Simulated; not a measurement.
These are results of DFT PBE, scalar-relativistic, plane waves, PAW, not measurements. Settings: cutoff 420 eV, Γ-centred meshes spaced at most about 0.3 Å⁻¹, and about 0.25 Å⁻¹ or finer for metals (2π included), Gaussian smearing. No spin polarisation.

All energies are static (0 K, no zero-point motion).

Task: Which of these relaxed structures of In₂GeS₂ is the lowest in energy?
A.

```cif
data_structure
_symmetry_space_group_name_H-M 'P-6m2'
_symmetry_Int_Tables_number 187
_cell_length_a 4.2952
_cell_length_b 4.2952
_cell_length_c 8.4850
_cell_angle_alpha 90.000
_cell_angle_beta 90.000
_cell_angle_gamma 120.000
_cell_volume 135.56
loop_
_atom_site_label
_atom_site_type_symbol
_atom_site_symmetry_multiplicity
_atom_site_Wyckoff_symbol
_atom_site_fract_x
_atom_site_fract_y
_atom_site_fract_z
_atom_site_occupancy
In1 In 2 i 0.66667 0.33333 0.19873 1
Ge1 Ge 1 b 0.00000 0.00000 0.50000 1
S1 S 1 a 0.00000 0.00000 0.00000 1
S2 S 1 d 0.33333 0.66667 0.50000 1
```

B.

```cif
data_structure
_symmetry_space_group_name_H-M 'P-6m2'
_symmetry_Int_Tables_number 187
_cell_length_a 4.4263
_cell_length_b 4.4263
_cell_length_c 6.8033
_cell_angle_alpha 90.000
_cell_angle_beta 90.000
_cell_angle_gamma 120.000
_cell_volume 115.43
loop_
_atom_site_label
_atom_site_type_symbol
_atom_site_symmetry_multiplicity
_atom_site_Wyckoff_symbol
_atom_site_fract_x
_atom_site_fract_y
_atom_site_fract_z
_atom_site_occupancy
In1 In 2 h 0.33333 0.66667 0.26407 1
Ge1 Ge 1 b 0.00000 0.00000 0.50000 1
S1 S 1 e 0.66667 0.33333 0.00000 1
S2 S 1 a 0.00000 0.00000 0.00000 1
```

C.

```cif
data_structure
_symmetry_space_group_name_H-M 'P-3m1'
_symmetry_Int_Tables_number 164
_cell_length_a 3.8068
_cell_length_b 3.8068
_cell_length_c 10.5184
_cell_angle_alpha 90.000
_cell_angle_beta 90.000
_cell_angle_gamma 120.000
_cell_volume 132.01
loop_
_atom_site_label
_atom_site_type_symbol
_atom_site_symmetry_multiplicity
_atom_site_Wyckoff_symbol
_atom_site_fract_x
_atom_site_fract_y
_atom_site_fract_z
_atom_site_occupancy
In1 In 2 d 0.33333 0.66667 0.29747 1
Ge1 Ge 1 b 0.00000 0.00000 0.50000 1
S1 S 2 d 0.33333 0.66667 0.82449 1
```

Result: C. The next of these, A, lies 134 meV/atom higher. Forms: C P-3m1; A P-6m2; B P-6m2. Counting Ge or S atoms around In (for each partner element, those within 1.25 times its shortest distance or 1.15 times the sum of covalent radii, where it is the nearest in units of that sum or under 1.3; a plus sign parts groups by distance over the sum of covalent radii; the shortest distance is added where it exceeds 1.18 times the sum of covalent radii): C has In 3+3; A has In 3+3 from 3.0 Å; B has In 9. All come from invented guesses. Shaken at random and relaxed again, A falls into a cell with space group P3m1 (No. 156), 207 meV/atom lower, so it is a saddle point or a shallow minimum. The lowest form computed isn't among them: it has space group P-3m1 (No. 164), 24.7 Å³/atom and lies 76 meV/atom below the best shown.

No dispersion correction is applied, so the spacing and binding between layers, chains or molecules are poorly described (P-3m1), and this can change margins and order among such cells. Cells without such a test can be saddle points. Some candidate types were left out of the draw beforehand, so a known form may be missing.
